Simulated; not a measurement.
**BaF2 (Fm-3m, relaxed from a CdCl2 start): equation of state and elastic constants**

The task here is to estimate one member of a computed series from the others.

Program: an electronic-structure code. Level of theory: DFT PBE, scalar-relativistic, plane waves, PAW. These are calculated values, not measurements.

2 further runs of the same task are left out: 2 that didn't finish.

## The system as given

It takes space group Fm-3m (No. 225, cubic). The conventional cell has a = 6.247 Å, b = 6.247 Å, c = 6.247 Å, α = 90.00°, β = 90.00°, γ = 90.00°. Ba (site symmetry m-3m) is surrounded by 8 F at 2.70 to 2.71 Å. F (site symmetry -43m) is surrounded by 4 Ba at 2.70 to 2.71 Å.

Coordinates:

```
Ba F
1.0
     2.20786    1.27471    3.60875
    -2.20786    1.27471    3.60875
     0.00000   -2.54942    3.60875
Ba F
1 2
Direct
  0.00000 0.00000 0.00000
  0.24993 0.24993 0.24993
  0.75007 0.75007 0.75007
```

This cell comes from an earlier session at PBE: 20.313 Å³/atom at -0.01 GPa, on a 10×10×10 mesh.

Volume factors to run: 0.980, 1.020, 0.960, 1.040, 1.070, 1.100, 0.945.

The first run:

Contents of input.yaml:

```yaml
crystal:
  lattice:
    - [2.1930421041, 1.2661534491, 3.58453272]
    - [-2.1930421041, 1.2661534491, 3.58453272]
    - [0.0, -2.5323068983, 3.58453272]
  atoms:
    - { symbol: Ba, position: [0.0, 0.0, 0.0] }
    - { symbol: F, position: [0.2499266822, 0.2499266822, 0.2499266822] }
    - { symbol: F, position: [0.7500733178, 0.7500733178, 0.7500733178] }
basis:
  ecutwfc: 420
  ecutrho_ratio: 4
kpoints:
  mp_grid: { grid: [10, 10, 10] }
hamiltonian:
  xc: pbe
scf:
  occupations: { method: gaussian, width: 0.05 }
output:
  forces: true
  stress: true
  eigenvalues: true
relax:
  f_tol: 0.01
  max_steps: 40
  cell: { stress_tol: 0.1, fix: [volume] }
```

Command:

```sh
dft run input.yaml --threads 2 --pin off --max-ram 2662MiB --backend cpu --events-out ev --progress --plain --runs-dir out
```

Among the steps run: At 0.980 of the relaxed volume; Scaling the volume by 1.020; At 0.960 of the relaxed volume; Volume × 1.040; At 1.070 of the relaxed volume; Volume × 1.100; At 0.945 of the relaxed volume.

One table of the session follows, with a row left open; its other results are not shown here.

It belongs to the step «Energy and pressure against volume». 

| volume (Å³/atom) | energy (meV/atom) | pressure (GPa) | gap (eV) |
| --- | --- | --- | --- |
| 19.196 | 11.47 | 3.48 | 6.99 |
| 19.500 | 5.88 | 2.42 | 6.92 |
| 19.907 | 1.41 | 1.14 | 6.82 |
| 20.313 | 0.00 | -0.01 | 6.73 |
| 20.719 | 1.32 | -1.02 | 6.64 |
| 21.125 | 5.07 | -1.93 | 6.55 |
| 21.735 | ? | ? | ? |
| 22.344 | 28.53 | -4.11 | 6.30 |

**Question.** Estimate the row for volume (Å³/atom) = 21.735.

Worked estimate for «energy (meV/atom)». A straight line through the neighbours (21.125, 5.07) and (22.344, 28.53) gives 5.07 + (28.53 − 5.07) × (21.735 − 21.125) / (22.344 − 21.125) = 16.81; a parabola fitted to 3 rows on both sides gives 14.52.

The run gave: energy (meV/atom): 14.74; pressure (GPa): -3.11; gap (eV): 6.43. In «energy (meV/atom)» the line misses by +2.07 and the parabola by -0.22.

Wall times with 3 atoms in the input, where recorded: PBE fixed-volume relaxation (7 runs), 5.7 to 7.5 s each; PBE single point, 19 s; PBE elastic-constant run, 2 min. They ran on 2 threads of Arm Neoverse V2. This isn't a like-for-like benchmark. The hosts were shared with other jobs. The program was a development build.
